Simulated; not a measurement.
## CoHS2, a cell with some sites substituted

```
CELL_PARAMETERS angstrom
3.58865 -0.00076 0.00182
-1.79499 3.10110 0.00145
-1.79175 1.03813 5.51490
ATOMIC_POSITIONS crystal
Co 0.04608 0.06436 0.99841
S 0.40260 0.59175 0.21024
S 0.63335 0.46314 0.77387
H 0.52402 0.52252 0.51491
```

Method: PBE, with U_eff = 5.47 eV on Co d (all-electron-ortho-atomic projectors), spin-orbit coupling; PAW, plane waves to 420 eV, 6×6×3 (shifted by 0, 0.5, 0 steps) mesh, cold occupations (width 0.0169 eV), atoms fixed.

Magnetic state (reached from a saved solution, and it need not be the lowest): Co1 along (0.42, 0.18, -0.89).

Problem. Is the cell too large or too small?

Solution. The pressure is 7.4 GPa (compression positive), so with the atoms held at these fractions the cell would first expand; the forces are large, so a full relaxation may end otherwise. The principal stresses 2.9, 5.4, 14.0 GPa differ, so its shape would change too.

Problem. Give the spin moments.

Solution. Co1 2.36 μB of spin moment in Bader basins; net size 1.99 μB a cell.

Problem. Which element gives electrons and which takes them?

Solution. Bader charges in e: Co +0.95, H +0.19, S -0.59 to -0.54. In the mean Co gives up most and S takes most.

Problem. Which atom feels the largest force, and which way?

Solution. The largest is on Co1: 1.76 eV/Å, components (-0.14, -1.65, -0.61). It makes 167° with the line to a nearest neighbour, S2 at 2.19 Å, pointing away from it.

Problem. Is there a gap?

Solution. It is a metal, with about 1.5 states/eV a cell as the mean within 0.25 eV of the Fermi level, mostly S p (89 %).

Origin: a cell with some sites substituted, so it need not be a known compound. Caveats: another magnetic order, which this cell may not hold, can open a gap; the k mesh is coarse if the cell is a metal; atoms or cell far from equilibrium; the SCF threshold is loose for a stress.

The run behind this (4 atoms in its input) took 83 s (wall time) on 2 threads (processor not recorded). The program was a development build.
